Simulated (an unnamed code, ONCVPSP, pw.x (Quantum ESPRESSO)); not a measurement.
# Equation-of-state test of one ONCV potential (tungsten (W))

W, optimised norm-conserving Vanderbilt (ONCV), made with ONCVPSP 4.0.1.1 (patched build) (PBE, scalar-relativistic). Core [Kr] 4d10 4f14, reference 5s2 5p6 5d4 6s2. Waves: 5s+6s: rc 1.78 bohr, ncon 4, nbas 8, qcut 8.4 1/bohr, 3 projectors, debl 0.9 Ha; 5p: rc 2.08 bohr, ncon 3, nbas 7, qcut 9.3 1/bohr, 2 projectors, debl 3.3 Ha; 5d: rc 3.12 bohr, ncon 4, nbas 8, qcut 5.2 1/bohr, 2 projectors, debl 1.2 Ha. Local part: polynomial inside 1.46 bohr (lpopt 2, dvloc0 0 Ha). Core correction: Teter function, fcfact 5.25, rcfact 1.4.

Atomic tests: cutoffs needed: 21 Ha and 26 Ha (the cutoffs (Ha) at which the residual kinetic energy of the hardest occupied pseudo-wave falls to 1 and 0.1 mHa per electron); ghost test: no bound ghost flagged; GHOST(+) flagged for s at 557.5 eV; largest excitation error: -283 meV (all-electron minus pseudo) for 5s2 5p5 5d4 6s2, out of 4 test configurations.

Crystal test: bcc W in pw.x 7.5, no spin, 14³ k-points, Fermi–Dirac smearing 0.01 Ry, cutoffs 60/240 Ry. The reference is all-electron LAPW (unnamed code) with the same functional, mesh and smearing; V0 and B0 come from Birch–Murnaghan fits to the pressures at five volumes. Errors are pseudo minus all-electron; Δ is the rms difference of the E(V) curves that follow from these fits, minima aligned, over ±6 % about the mean V0. Mesh and smearing are coarse, so the numbers serve the comparison and aren't converged zero-temperature values; the lattice is a test structure that the element need not adopt.

All-electron: a0 = 3.184 Å (V0 = 16.15 Å³/atom), B0 = 300.6 GPa.

Problem. How far does the potential miss the all-electron equation of state?

Solution. mean pressure error (GPa): -7.37; a0 (Å): 3.158; a0 error (%): -0.84; B0 error (%): +0.3; Δ (meV/atom): 26.7. The largest radius (3.12 bohr) exceeds half the bond length (2.60 bohr), so the spheres overlap, which is one possible source of error among others. This is a poor potential for the solid.

```json
{"V (Å³/atom)": "15.323", "P all-electron (GPa)": "17.51", "P pseudo (GPa)": "8.60"}
{"V (Å³/atom)": "15.727", "P all-electron (GPa)": "8.35", "P pseudo (GPa)": "0.32"}
{"V (Å³/atom)": "16.130", "P all-electron (GPa)": "0.30", "P pseudo (GPa)": "-6.97"}
{"V (Å³/atom)": "16.533", "P all-electron (GPa)": "-6.79", "P pseudo (GPa)": "-13.40"}
{"V (Å³/atom)": "16.936", "P all-electron (GPa)": "-13.02", "P pseudo (GPa)": "-19.06"}
```

Problem. At the middle volume, how do free energy and pressure move when the wave cutoff is lowered (ecutrho kept at four times it)?

Solution.

```json
{"cutoff (Ry)": "27", "shift of F (meV/atom)": "+2442.3", "shift of P (GPa)": "-64.80"}
{"cutoff (Ry)": "36", "shift of F (meV/atom)": "+528.0", "shift of P (GPa)": "-23.50"}
{"cutoff (Ry)": "48", "shift of F (meV/atom)": "+36.7", "shift of P (GPa)": "-2.87"}
```

The run at the middle volume (104 k-points, 8 iterations) took about 11 s on one core of a shared host (Neoverse-V2, 192 threads, 742 GiB, load 37).
